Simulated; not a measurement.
input.yaml

```yaml
crystal:
  lattice:
    - [1.7676921862, 1.0205775596, 6.8690473506]
    - [-1.7676921862, 1.0205775596, 6.8690473506]
    - [0.0, -2.0411551191, 6.8690473506]
  atoms:
    - { symbol: As, position: [0.8005360243, 0.8005360243, 0.8005360243] }
    - { symbol: As, position: [0.1994639757, 0.1994639757, 0.1994639757] }
hamiltonian:
  xc: revpbe
  pseudopotentials:
    kind: paw
    paw:
      As: "pseudopotentials/As.paw"
basis:
  ecutwfc: 420
  fft_grid_basis: typed
kpoints:
  mp_grid: { grid: [17, 17, 17], shift: [0, 0, 0] }
magnetization:
  spin_polarized: false
scf:
  occupations: { method: fermi_dirac, width: 0.1 }
output:
  stress: true
```

and its output:

```
Engine: dft, aarch64-unknown-linux-gnu
Pseudopotentials: kind: paw
Pseudopotential: As, paw, valence charge 15, recommended cutoff 420 eV (normal) 
Functional definition: revPBE
  parameter kappa = 1.245
  parameter beta = 0.06672455060314922
  exchange = pbe_x(kappa = kappa, mu = beta*pi^2/3)
  correlation = pbe_c(beta = beta)
Crystal: 2 atoms, lattice volume = 74.353 Å³
Basis set: ecut = 420 eV, 1445 PW (Γ)
Bands: 19, of which v1, the nominal top of the filled ones, is band 15 counted from 1 (14 counted from 0)
Symmetry: 12 space group operations
Space group: R-3m (ITA 166), of the structure as read, at distance tolerance 4.2e-5 Å
k-points: 489 of 4913
Non-local potential: As, projectors of the file, l = 0: 2, l = 1: 2, l = 2: 3, l = 3: 1
PAW form: soft (Blöchl's): semilocal exchange-correlation on the pseudo side does not see the compensation charge
PAW frozen core: As, regenerated for the run's functional, and the local potential with it (the file was generated under x = pbe(κ = 0.804, μ = 0.2195149727645171), c = pbe(β = 0.06672455060314922))
PAW one-centre angular grid: As, 590 points (default); XC on 64 Gauss nodes
Initial density: superposition of atomic densities (neutral atoms: chi_scale 0, normalization atom), corrected by the library's trained network
Initial wavefunctions: pseudopotential atomic-orbital guess
Functional: x = revpbe(κ = 1.245, μ = 0.2195149727645171), c = pbe(β = 0.06672455060314922)
SCF iter   1: F=—  HF=-9720.670172 eV  |F-HF|=—  |Δ(HF+E_count)|=         —  Δρ=1.73e-3  dr2=2.59e-3  ethr=1.77e-3  ⟨swp⟩=5.5  Hψ=44225  notcnv=0
SCF iter   2: F=—  HF=-9720.667953 eV  |F-HF|=—  |Δ(HF+E_count)|=   2.22e-3  Δρ=7.57e-4  dr2=3.96e-4  ethr=8.63e-6  ⟨swp⟩=2.0  Hψ=22208  notcnv=0
SCF iter   3: F=—  HF=-9720.667974 eV  |F-HF|=—  |Δ(HF+E_count)|=   2.11e-5  Δρ=2.22e-4  dr2=2.12e-5  ethr=1.32e-6  ⟨swp⟩=3.0  Hψ=17727  notcnv=0
SCF iter   4: F=—  HF=-9720.668010 eV  |F-HF|=—  |Δ(HF+E_count)|=   3.66e-5  Δρ=8.47e-5  dr2=3.26e-6  ethr=7.08e-8  ⟨swp⟩=2.0  Hψ=16653  notcnv=0
SCF iter   5: F=—  HF=-9720.668018 eV  |F-HF|=—  |Δ(HF+E_count)|=   7.43e-6  Δρ=1.18e-5  dr2=2.41e-7  ethr=1.09e-8  ⟨swp⟩=3.0  Hψ=17311  notcnv=0
SCF iter   6: F=-9720.668018 eV  HF=-9720.668018 eV  |F-HF|=4.04e-9  |Δ(HF+E_count)|=   3.97e-8  Δρ=4.30e-6  dr2=8.73e-9  ethr=3.33e-10  ⟨swp⟩=5.0  Hψ=33352  notcnv=0
SCF 1 converged in 6 iterations: F = -9720.668018 eV  dr2 = 8.73e-9
SCF converged after 6 iterations
Free energy (F): -9720.668018 eV
Harris-Foulkes:  -9720.668018 eV  (|F-HF|=4.04e-9)
Internal energy: -9720.667986 eV  (E = F + TS)
E sigma→0 (E₀):  -9720.668002 eV
Entropy (-TS):   -0.000031 eV (-0.016 meV/atom)
Fermi energy:    4.246966 eV
--- Per-component energies (eV) ---
  E_band       = -651.329383
  E_kinetic    = 205.485051
  E_local      = -6171.806527  (includes V_loc(G=0)·N_el)
  E_nonlocal   = -1343.499345
  E_hartree    = 3173.852584
  E_xc         = -158.598544
  E_vxc        = -158.137068  (∫ρ·V_xc dr)
  E_paw        = -3676.852752  (= ΣΔE_a)
  E_vpaw       = 468.921624  (= ΣTr[D̂ρ^β])
  E_aug_tail   = 0.000013  (compensation charges beyond the density's cutoff)
  E_ewald      = -1748.911837
  E_core_change = -0.336629  (= ΣΔE_core)
  E_smearing   = -0.000031  (= −TS)
  E_closure    = -0.000000  (closes the sum)
  Σ components = -9720.668018   (vs F -9720.668018, Δ=0.00e0)
--- Stress (GPa, compression-positive) ---
        3.717308      -0.000000      -0.000000
       -0.000000       3.717308      -0.000000
       -0.000000      -0.000000       2.688624
  P = ⅓ Tr σ = 3.3744 GPa (33.744 kbar)
```

The revPBE equation of state behind this (2 atoms in its input) needed 7 s of wall time on 4 threads (processor not recorded). The program was a development build.
